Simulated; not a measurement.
# LaP (rocksalt): zero-pressure volume and bulk modulus with r²SCAN + D3(BJ)-ATM

What volume and stiffness does r²SCAN + D3(BJ)-ATM give for LaP (rocksalt)?

Program: an electronic-structure code. Level of theory: DFT r²SCAN + D3(BJ)-ATM, scalar-relativistic, plane waves, PAW. These are calculated values, not measurements.

**1. The starting structure**

The structure is cubic, space group Fm-3m (No. 225). The conventional cell has a = 6.025 Å, b = 6.025 Å, c = 6.025 Å, α = 90.00°, β = 90.00°, γ = 90.00°. La (site symmetry m-3m) is surrounded by 6 P at 3.01 Å. P (site symmetry m-3m) is surrounded by 6 La at 3.01 Å.

Coordinates:

```
La P
1.0
     0.00000    3.01250    3.01250
     3.01250    0.00000    3.01250
     3.01250    3.01250    0.00000
La P
1 1
Cartesian
  3.0125 3.0125 3.0125
  0.0000 0.0000 0.0000
```

At PBE, an earlier run found 1.07 GPa for this cell of 27.339 Å³/atom (8×8×8 mesh), no gap.

**2. At the given cell**

input.yaml reads:

```yaml
crystal:
  lattice:
    - [0.0, 3.0124996987, 3.0124996987]
    - [3.0124996987, 0.0, 3.0124996987]
    - [3.0124996987, 3.0124996987, 0.0]
  atoms:
    - { symbol: La, position: [0.5, 0.5, 0.5] }
    - { symbol: P, position: [0.0, 0.0, 0.0] }
basis:
  ecutwfc: 500
  ecutrho_ratio: 4
kpoints:
  mp_grid: { grid: [8, 8, 8] }
hamiltonian:
  xc: r2scan
  dispersion: d3bjatm
scf:
  occupations: { method: gaussian, width: 0.05 }
output:
  forces: true
  stress: true
  eigenvalues: true
```

Launch:

```
$ dft run input.yaml --threads 4 --pin off --max-ram 6144MiB --backend cpu --events-out ev --progress --plain --runs-dir out
```

What it wrote (excerpt; [...] marks lines left out):

```text
Warning: RAYON_NUM_THREADS=4 ignored (pool sized by the plan → 4); use --threads N
[...]
Pseudopotentials: kind: paw
Pseudopotential: La, paw, valence charge 11, recommended cutoff 500 eV (meta_gga), La.paw
Pseudopotential: P, paw, valence charge 5, recommended cutoff 500 eV (meta_gga), P.paw
Functional definition: r2SCAN
[...]
Crystal: 2 atoms, lattice volume = 54.678 Å³
Basis set: ecut = 500 eV, 1411 PW (Γ), exchange–correlation on 128×128×128 points (64 copies of the dense FFT grid, shifted against one another)
Bands: 12, of which v1, the nominal top of the filled ones, is band 8 counted from 1 (7 counted from 0)
Symmetry: 48 space group operations
Space group: Fm-3m (ITA 225), of the structure as read, at distance tolerance 3.8e-5 Å
k-points: 29 of 512
[...]
SCF iter   1: F=—  HF=-7027.780930 eV  |F-HF|=—  |Δ(HF+E_count)|=         —  Δρ=7.87e-3  dr2=6.28e-2  dr2_τ=8.16e-3  ethr=1.77e-3  ⟨swp⟩=5.3  Hψ=1946  notcnv=0
[...]
SCF iter   6: F=-7027.813534 eV  HF=-7027.813534 eV  |F-HF|=5.29e-9  |Δ(HF+E_count)|=   3.61e-7  Δρ=7.14e-6  dr2=2.59e-8  dr2_τ=1.68e-9  ethr=6.25e-10  ⟨swp⟩=6.0  Hψ=2280  notcnv=0
[...]
SCF converged after 6 iterations
Free energy (F): -7027.813534 eV
[...]
E sigma→0 (E₀):  -7027.813405 eV
Entropy (-TS):   -0.000258 eV (-0.129 meV/atom)
Fermi energy:    9.045328 eV
[...]
--- Forces (eV/Å), atoms counted from 1 ---
  atom   1  La     0.00000000    -0.00000000    -0.00000000
  atom   2  P     -0.00000000     0.00000000    -0.00000000
[...]
--- Stress (GPa, compression-positive) ---
        0.969545      -0.000000       0.000000
       -0.000000       0.969545      -0.000000
       -0.000000       0.000000       0.969545
  P = ⅓ Tr σ = 0.9695 GPa (9.695 kbar)
--- Band table (eV; the first three rows and the last of 29) ---
  k-point 0: bands = ["-23.8721", "-6.9647", "-6.9647", "-6.9647", "-0.6328", "9.0205", "9.0205", "9.0205", "10.9874", "10.9874", "10.9874", "11.7994"]
[...]
```

Wall time 1.3 s (4 threads of Arm Neoverse V1, shared host); peak memory 0.48 GiB.

Result: volume 27.339 Å³/atom, pressure 0.97 GPa, mesh gap 0.05 eV.

**3. Stepping to 27.516 Å³/atom**

input.yaml: that of step 2 with these lines changed.

```diff
@@ -2,5 +2,5 @@
   lattice:
-    - [0.0, 3.0124996987, 3.0124996987]
-    - [3.0124996987, 0.0, 3.0124996987]
-    - [3.0124996987, 3.0124996987, 0.0]
+    - [0.0, 3.0189763303, 3.0189763303]
+    - [3.0189763303, 0.0, 3.0189763303]
+    - [3.0189763303, 3.0189763303, 0.0]
   atoms:
```

Launch:

```
$ dft run input.yaml --threads 4 --pin off --max-ram 6144MiB --backend cpu --events-out ev --progress --plain --runs-dir out
```

What it wrote (excerpt; [...] marks lines left out):

```text
Warning: RAYON_NUM_THREADS=4 ignored (pool sized by the plan → 4); use --threads N
[...]
Pseudopotentials: kind: paw
Pseudopotential: La, paw, valence charge 11, recommended cutoff 500 eV (meta_gga), La.paw
Pseudopotential: P, paw, valence charge 5, recommended cutoff 500 eV (meta_gga), P.paw
Functional definition: r2SCAN
[...]
Crystal: 2 atoms, lattice volume = 55.031 Å³
Basis set: ecut = 500 eV, 1411 PW (Γ), exchange–correlation on 128×128×128 points (64 copies of the dense FFT grid, shifted against one another)
Bands: 12, of which v1, the nominal top of the filled ones, is band 8 counted from 1 (7 counted from 0)
Symmetry: 48 space group operations
Space group: Fm-3m (ITA 225), of the structure as read, at distance tolerance 3.8e-5 Å
k-points: 29 of 512
[...]
SCF iter   1: F=—  HF=-7027.783777 eV  |F-HF|=—  |Δ(HF+E_count)|=         —  Δρ=7.85e-3  dr2=6.33e-2  dr2_τ=7.98e-3  ethr=1.77e-3  ⟨swp⟩=5.3  Hψ=1942  notcnv=0
[...]
SCF iter   6: F=-7027.815109 eV  HF=-7027.815109 eV  |F-HF|=1.09e-8  |Δ(HF+E_count)|=   2.82e-7  Δρ=6.50e-6  dr2=1.72e-8  dr2_τ=1.85e-9  ethr=6.25e-10  ⟨swp⟩=5.9  Hψ=2265  notcnv=0
[...]
SCF converged after 6 iterations
Free energy (F): -7027.815109 eV
[...]
E sigma→0 (E₀):  -7027.815001 eV
Entropy (-TS):   -0.000216 eV (-0.108 meV/atom)
Fermi energy:    8.977327 eV
[...]
--- Forces (eV/Å), atoms counted from 1 ---
  atom   1  La     0.00000000    -0.00000000    -0.00000000
  atom   2  P     -0.00000000     0.00000000     0.00000000
[...]
--- Stress (GPa, compression-positive) ---
        0.451617       0.000000       0.000000
        0.000000       0.451617      -0.000000
       -0.000000       0.000000       0.451617
  P = ⅓ Tr σ = 0.4516 GPa (4.516 kbar)
--- Band table (eV; the first three rows and the last of 29) ---
  k-point 0: bands = ["-23.9730", "-7.0656", "-7.0656", "-7.0656", "-0.6941", "8.9447", "8.9447", "8.9447", "10.9131", "10.9131", "10.9131", "11.7176"]
[...]
```

It took 1.3 s on 4 threads of Arm Neoverse V1, shared host; peak memory 0.48 GiB.

In short: volume 27.516 Å³/atom, pressure 0.45 GPa, gap on the mesh 0.07 eV.

**4. Stepping to 27.675 Å³/atom**

input.yaml: that of step 3 with these lines changed.

```diff
@@ -2,5 +2,5 @@
   lattice:
-    - [0.0, 3.0189763303, 3.0189763303]
-    - [3.0189763303, 0.0, 3.0189763303]
-    - [3.0189763303, 3.0189763303, 0.0]
+    - [0.0, 3.0247930222, 3.0247930222]
+    - [3.0247930222, 0.0, 3.0247930222]
+    - [3.0247930222, 3.0247930222, 0.0]
   atoms:
```

Launch:

```
$ dft run input.yaml --threads 4 --pin off --max-ram 6144MiB --backend cpu --events-out ev --progress --plain --runs-dir out
```

What it wrote (excerpt; [...] marks lines left out):

```text
Warning: RAYON_NUM_THREADS=4 ignored (pool sized by the plan → 4); use --threads N
[...]
Pseudopotentials: kind: paw
Pseudopotential: La, paw, valence charge 11, recommended cutoff 500 eV (meta_gga), La.paw
Pseudopotential: P, paw, valence charge 5, recommended cutoff 500 eV (meta_gga), P.paw
Functional definition: r2SCAN
[...]
Crystal: 2 atoms, lattice volume = 55.350 Å³
Basis set: ecut = 500 eV, 1411 PW (Γ), exchange–correlation on 128×128×128 points (64 copies of the dense FFT grid, shifted against one another)
Bands: 12, of which v1, the nominal top of the filled ones, is band 8 counted from 1 (7 counted from 0)
Symmetry: 48 space group operations
Space group: Fm-3m (ITA 225), of the structure as read, at distance tolerance 3.8e-5 Å
k-points: 29 of 512
[...]
SCF iter   1: F=—  HF=-7027.785404 eV  |F-HF|=—  |Δ(HF+E_count)|=         —  Δρ=7.84e-3  dr2=6.37e-2  dr2_τ=7.83e-3  ethr=1.77e-3  ⟨swp⟩=5.2  Hψ=1934  notcnv=0
[...]
SCF iter   6: F=-7027.815549 eV  HF=-7027.815549 eV  |F-HF|=1.02e-8  |Δ(HF+E_count)|=   2.52e-7  Δρ=5.81e-6  dr2=1.30e-8  dr2_τ=1.55e-9  ethr=6.25e-10  ⟨swp⟩=6.1  Hψ=2232  notcnv=0
[...]
SCF converged after 6 iterations
Free energy (F): -7027.815549 eV
[...]
E sigma→0 (E₀):  -7027.815460 eV
Entropy (-TS):   -0.000176 eV (-0.088 meV/atom)
Fermi energy:    8.916636 eV
[...]
--- Forces (eV/Å), atoms counted from 1 ---
  atom   1  La     0.00000000     0.00000000     0.00000000
  atom   2  P     -0.00000000     0.00000000    -0.00000000
[...]
--- Stress (GPa, compression-positive) ---
       -0.002492       0.000000       0.000000
        0.000000      -0.002492       0.000000
        0.000000       0.000000      -0.002492
  P = ⅓ Tr σ = -0.0025 GPa (-0.025 kbar)
--- Band table (eV; the first three rows and the last of 29) ---
  k-point 0: bands = ["-24.0630", "-7.1557", "-7.1557", "-7.1557", "-0.7487", "8.8770", "8.8770", "8.8770", "10.8468", "10.8468", "10.8468", "11.6446"]
[...]
```

Wall time 1.3 s (4 threads of Arm Neoverse V1, shared host); peak memory 0.48 GiB.

Result: volume 27.675 Å³/atom, pressure 0.00 GPa, mesh gap 0.08 eV.

**5. Volume × 0.98 of the new zero**

input.yaml: that of step 4 with these lines changed.

```diff
@@ -2,5 +2,5 @@
   lattice:
-    - [0.0, 3.0247930222, 3.0247930222]
-    - [3.0247930222, 0.0, 3.0247930222]
-    - [3.0247930222, 3.0247930222, 0.0]
+    - [0.0, 3.0044917862, 3.0044917862]
+    - [3.0044917862, 0.0, 3.0044917862]
+    - [3.0044917862, 3.0044917862, 0.0]
   atoms:
```

Launch:

```
$ dft run input.yaml --threads 4 --pin off --max-ram 6144MiB --backend cpu --events-out ev --progress --plain --runs-dir out
```

What it wrote (excerpt; [...] marks lines left out):

```text
Warning: RAYON_NUM_THREADS=4 ignored (pool sized by the plan → 4); use --threads N
[...]
Pseudopotentials: kind: paw
Pseudopotential: La, paw, valence charge 11, recommended cutoff 500 eV (meta_gga), La.paw
Pseudopotential: P, paw, valence charge 5, recommended cutoff 500 eV (meta_gga), P.paw
Functional definition: r2SCAN
[...]
Crystal: 2 atoms, lattice volume = 54.243 Å³
Basis set: ecut = 500 eV, 1411 PW (Γ), exchange–correlation on 128×128×128 points (64 copies of the dense FFT grid, shifted against one another)
Bands: 12, of which v1, the nominal top of the filled ones, is band 8 counted from 1 (7 counted from 0)
Symmetry: 48 space group operations
Space group: Fm-3m (ITA 225), of the structure as read, at distance tolerance 3.8e-5 Å
k-points: 29 of 512
[...]
SCF iter   1: F=—  HF=-7027.775683 eV  |F-HF|=—  |Δ(HF+E_count)|=         —  Δρ=7.89e-3  dr2=6.21e-2  dr2_τ=8.37e-3  ethr=1.77e-3  ⟨swp⟩=5.3  Hψ=1961  notcnv=0
[...]
SCF iter   7: F=-7027.810012 eV  HF=-7027.810012 eV  |F-HF|=4.59e-10  |Δ(HF+E_count)|=   1.44e-7  Δρ=1.99e-6  dr2=2.47e-9  dr2_τ=8.90e-11  ethr=6.25e-10  ⟨swp⟩=5.7  Hψ=2105  notcnv=0
[...]
SCF converged after 7 iterations
Free energy (F): -7027.810012 eV
[...]
E sigma→0 (E₀):  -7027.809861 eV
Entropy (-TS):   -0.000302 eV (-0.151 meV/atom)
Fermi energy:    9.130049 eV
[...]
--- Forces (eV/Å), atoms counted from 1 ---
  atom   1  La     0.00000000    -0.00000000    -0.00000000
  atom   2  P     -0.00000000     0.00000000    -0.00000000
[...]
--- Stress (GPa, compression-positive) ---
        1.628201      -0.000000       0.000000
       -0.000000       1.628201       0.000000
        0.000000       0.000000       1.628201
  P = ⅓ Tr σ = 1.6282 GPa (16.282 kbar)
--- Band table (eV; the first three rows and the last of 29) ---
  k-point 0: bands = ["-23.7469", "-6.8391", "-6.8391", "-6.8391", "-0.5563", "9.1151", "9.1151", "9.1151", "11.0798", "11.0798", "11.0798", "11.9012"]
[...]
```

It took 1.4 s on 4 threads of Arm Neoverse V1, shared host; peak memory 0.48 GiB.

Result: volume 27.121 Å³/atom, pressure 1.63 GPa, gap on the mesh 0.03 eV.

**6. Volume × 1.02 of the new zero**

input.yaml: that of step 5 with these lines changed.

```diff
@@ -2,5 +2,5 @@
   lattice:
-    - [0.0, 3.0044917862, 3.0044917862]
-    - [3.0044917862, 0.0, 3.0044917862]
-    - [3.0044917862, 3.0044917862, 0.0]
+    - [0.0, 3.0448253479, 3.0448253479]
+    - [3.0448253479, 0.0, 3.0448253479]
+    - [3.0448253479, 3.0448253479, 0.0]
   atoms:
```

Launch:

```
$ dft run input.yaml --threads 4 --pin off --max-ram 6144MiB --backend cpu --events-out ev --progress --plain --runs-dir out
```

What it wrote (excerpt; [...] marks lines left out):

```text
Warning: RAYON_NUM_THREADS=4 ignored (pool sized by the plan → 4); use --threads N
[...]
Pseudopotentials: kind: paw
Pseudopotential: La, paw, valence charge 11, recommended cutoff 500 eV (meta_gga), La.paw
Pseudopotential: P, paw, valence charge 5, recommended cutoff 500 eV (meta_gga), P.paw
Functional definition: r2SCAN
[...]
Crystal: 2 atoms, lattice volume = 56.457 Å³
Basis set: ecut = 500 eV, 1459 PW (Γ), exchange–correlation on 128×128×128 points (64 copies of the dense FFT grid, shifted against one another)
Bands: 12, of which v1, the nominal top of the filled ones, is band 8 counted from 1 (7 counted from 0)
Symmetry: 48 space group operations
Space group: Fm-3m (ITA 225), of the structure as read, at distance tolerance 3.8e-5 Å
k-points: 29 of 512
[...]
SCF iter   1: F=—  HF=-7027.783793 eV  |F-HF|=—  |Δ(HF+E_count)|=         —  Δρ=7.79e-3  dr2=6.50e-2  dr2_τ=7.35e-3  ethr=1.77e-3  ⟨swp⟩=5.2  Hψ=1943  notcnv=0
[...]
SCF iter   6: F=-7027.810320 eV  HF=-7027.810320 eV  |F-HF|=2.06e-9  |Δ(HF+E_count)|=   1.12e-9  Δρ=5.40e-6  dr2=2.15e-8  dr2_τ=1.66e-9  ethr=6.25e-10  ⟨swp⟩=8.0  Hψ=2119  notcnv=0
[...]
SCF converged after 6 iterations
Free energy (F): -7027.810320 eV
[...]
E sigma→0 (E₀):  -7027.810287 eV
Entropy (-TS):   -0.000067 eV (-0.033 meV/atom)
Fermi energy:    8.710326 eV
[...]
--- Forces (eV/Å), atoms counted from 1 ---
  atom   1  La     0.00000000    -0.00000000     0.00000000
  atom   2  P     -0.00000000     0.00000000    -0.00000000
[...]
--- Stress (GPa, compression-positive) ---
       -1.487257       0.000000      -0.000000
        0.000000      -1.487257       0.000000
        0.000000      -0.000000      -1.487257
  P = ⅓ Tr σ = -1.4873 GPa (-14.873 kbar)
--- Band table (eV; the first three rows and the last of 29) ---
  k-point 0: bands = ["-24.3696", "-7.4622", "-7.4622", "-7.4622", "-0.9337", "8.6471", "8.6471", "8.6471", "10.6212", "10.6212", "10.6212", "11.3961"]
[...]
```

It took 1.5 s on 4 threads of Arm Neoverse V1, shared host; peak memory 0.49 GiB.

This gives: volume 28.228 Å³/atom, pressure -1.49 GPa, mesh gap 0.13 eV.

**7. Volume × 0.96 of the new zero**

input.yaml: that of step 6 with these lines changed.

```diff
@@ -2,5 +2,5 @@
   lattice:
-    - [0.0, 3.0448253479, 3.0448253479]
-    - [3.0448253479, 0.0, 3.0448253479]
-    - [3.0448253479, 3.0448253479, 0.0]
+    - [0.0, 2.9839124295, 2.9839124295]
+    - [2.9839124295, 0.0, 2.9839124295]
+    - [2.9839124295, 2.9839124295, 0.0]
   atoms:
```

Launch:

```
$ dft run input.yaml --threads 4 --pin off --max-ram 6144MiB --backend cpu --events-out ev --progress --plain --runs-dir out
```

What it wrote (excerpt; [...] marks lines left out):

```text
Warning: RAYON_NUM_THREADS=4 ignored (pool sized by the plan → 4); use --threads N
[...]
Pseudopotentials: kind: paw
Pseudopotential: La, paw, valence charge 11, recommended cutoff 500 eV (meta_gga), La.paw
Pseudopotential: P, paw, valence charge 5, recommended cutoff 500 eV (meta_gga), P.paw
Functional definition: r2SCAN
[...]
Crystal: 2 atoms, lattice volume = 53.136 Å³
Basis set: ecut = 500 eV, 1363 PW (Γ), exchange–correlation on 128×128×128 points (64 copies of the dense FFT grid, shifted against one another)
Bands: 12, of which v1, the nominal top of the filled ones, is band 8 counted from 1 (7 counted from 0)
Symmetry: 48 space group operations
Space group: Fm-3m (ITA 225), of the structure as read, at distance tolerance 3.8e-5 Å
k-points: 29 of 512
[...]
SCF iter   1: F=—  HF=-7027.754006 eV  |F-HF|=—  |Δ(HF+E_count)|=         —  Δρ=7.92e-3  dr2=6.00e-2  dr2_τ=8.95e-3  ethr=1.77e-3  ⟨swp⟩=5.4  Hψ=1986  notcnv=0
[...]
SCF iter   7: F=-7027.792674 eV  HF=-7027.792674 eV  |F-HF|=1.60e-9  |Δ(HF+E_count)|=   1.30e-8  Δρ=4.48e-6  dr2=2.01e-8  dr2_τ=1.23e-10  ethr=6.25e-10  ⟨swp⟩=7.5  Hψ=2038  notcnv=0
[...]
SCF converged after 7 iterations
Free energy (F): -7027.792674 eV
[...]
E sigma→0 (E₀):  -7027.792517 eV
Entropy (-TS):   -0.000315 eV (-0.157 meV/atom)
Fermi energy:    9.351059 eV
[...]
--- Forces (eV/Å), atoms counted from 1 ---
  atom   1  La     0.00000000    -0.00000000     0.00000000
  atom   2  P     -0.00000000     0.00000000    -0.00000000
[...]
--- Stress (GPa, compression-positive) ---
        3.422741       0.000000       0.000000
        0.000000       3.422741       0.000000
        0.000000       0.000000       3.422741
  P = ⅓ Tr σ = 3.4227 GPa (34.227 kbar)
--- Band table (eV; the first three rows and the last of 29) ---
  k-point 0: bands = ["-23.4207", "-6.5117", "-6.5117", "-6.5117", "-0.3557", "9.3621", "9.3621", "9.3621", "11.3207", "11.3207", "11.3207", "12.1666"]
[...]
```

It took 1.4 s on 4 threads of Arm Neoverse V1, shared host; peak memory 0.48 GiB.

Read off: volume 26.568 Å³/atom, pressure 3.42 GPa, a metal on this mesh.

**8. Volume × 1.04 of the new zero**

input.yaml: that of step 7 with these lines changed.

```diff
@@ -2,5 +2,5 @@
   lattice:
-    - [0.0, 2.9839124295, 2.9839124295]
-    - [2.9839124295, 0.0, 2.9839124295]
-    - [2.9839124295, 2.9839124295, 0.0]
+    - [0.0, 3.0645974951, 3.0645974951]
+    - [3.0645974951, 0.0, 3.0645974951]
+    - [3.0645974951, 3.0645974951, 0.0]
   atoms:
```

Launch:

```
$ dft run input.yaml --threads 4 --pin off --max-ram 6144MiB --backend cpu --events-out ev --progress --plain --runs-dir out
```

What it wrote (excerpt; [...] marks lines left out):

```text
Warning: RAYON_NUM_THREADS=4 ignored (pool sized by the plan → 4); use --threads N
[...]
Pseudopotentials: kind: paw
Pseudopotential: La, paw, valence charge 11, recommended cutoff 500 eV (meta_gga), La.paw
Pseudopotential: P, paw, valence charge 5, recommended cutoff 500 eV (meta_gga), P.paw
Functional definition: r2SCAN
[...]
Crystal: 2 atoms, lattice volume = 57.564 Å³
Basis set: ecut = 500 eV, 1459 PW (Γ), exchange–correlation on 128×128×128 points (64 copies of the dense FFT grid, shifted against one another)
Bands: 12, of which v1, the nominal top of the filled ones, is band 8 counted from 1 (7 counted from 0)
Symmetry: 48 space group operations
Space group: Fm-3m (ITA 225), of the structure as read, at distance tolerance 3.9e-5 Å
k-points: 29 of 512
[...]
SCF iter   1: F=—  HF=-7027.772270 eV  |F-HF|=—  |Δ(HF+E_count)|=         —  Δρ=7.74e-3  dr2=6.60e-2  dr2_τ=6.91e-3  ethr=1.77e-3  ⟨swp⟩=5.2  Hψ=1928  notcnv=0
[...]
SCF iter   6: F=-7027.795315 eV  HF=-7027.795315 eV  |F-HF|=3.65e-9  |Δ(HF+E_count)|=   1.83e-7  Δρ=4.16e-6  dr2=1.19e-8  dr2_τ=1.86e-9  ethr=6.25e-10  ⟨swp⟩=7.3  Hψ=2086  notcnv=0
[...]
SCF converged after 6 iterations
Free energy (F): -7027.795315 eV
[...]
E sigma→0 (E₀):  -7027.795306 eV
Entropy (-TS):   -0.000018 eV (-0.009 meV/atom)
Fermi energy:    8.510916 eV
[...]
--- Forces (eV/Å), atoms counted from 1 ---
  atom   1  La     0.00000000     0.00000000    -0.00000000
  atom   2  P     -0.00000000     0.00000000     0.00000000
[...]
--- Stress (GPa, compression-positive) ---
       -2.835838       0.000000       0.000000
       -0.000000      -2.835838      -0.000000
        0.000000       0.000000      -2.835838
  P = ⅓ Tr σ = -2.8358 GPa (-28.358 kbar)
--- Band table (eV; the first three rows and the last of 29) ---
  k-point 0: bands = ["-24.6672", "-7.7592", "-7.7592", "-7.7592", "-1.1113", "8.4253", "8.4253", "8.4253", "10.4026", "10.4026", "10.4026", "11.1555"]
[...]
```

It took 1.3 s on 4 threads of Arm Neoverse V1, shared host; peak memory 0.48 GiB.

This gives: volume 28.782 Å³/atom, pressure -2.84 GPa, mesh gap 0.17 eV.

**9. Energy and pressure against volume**

Energies have the smearing extrapolated to zero and count from the lowest point.

```tsv
volume (Å³/atom)	energy (meV/atom)	pressure (GPa)
26.568	11.47	3.42
27.121	2.80	1.63
27.675	0.00	0.00
28.228	2.59	-1.49
28.782	10.08	-2.84
```

volume (Å³/atom), energy (meV/atom) and a bar:
```
    26.57       11.5 ##############################
    27.12        2.8 #######
    27.67        0.0 
    28.23        2.6 #######
    28.78       10.1 ##########################
```

**10. Results**

| quantity | value |
| --- | --- |
| V0 | 27.678 Å³/atom |
| B0 | 78 GPa |
| gap on the mesh | 0.08 eV |
| dispersion energy | -165 meV/atom |
| time in all | 9.5 s |

In words: r²SCAN + D3(BJ)-ATM puts the minimum at 27.68 Å³/atom, +1.2 % from the cell given, which stood at 1.1 GPa under PBE, with a bulk modulus of 78 GPa.
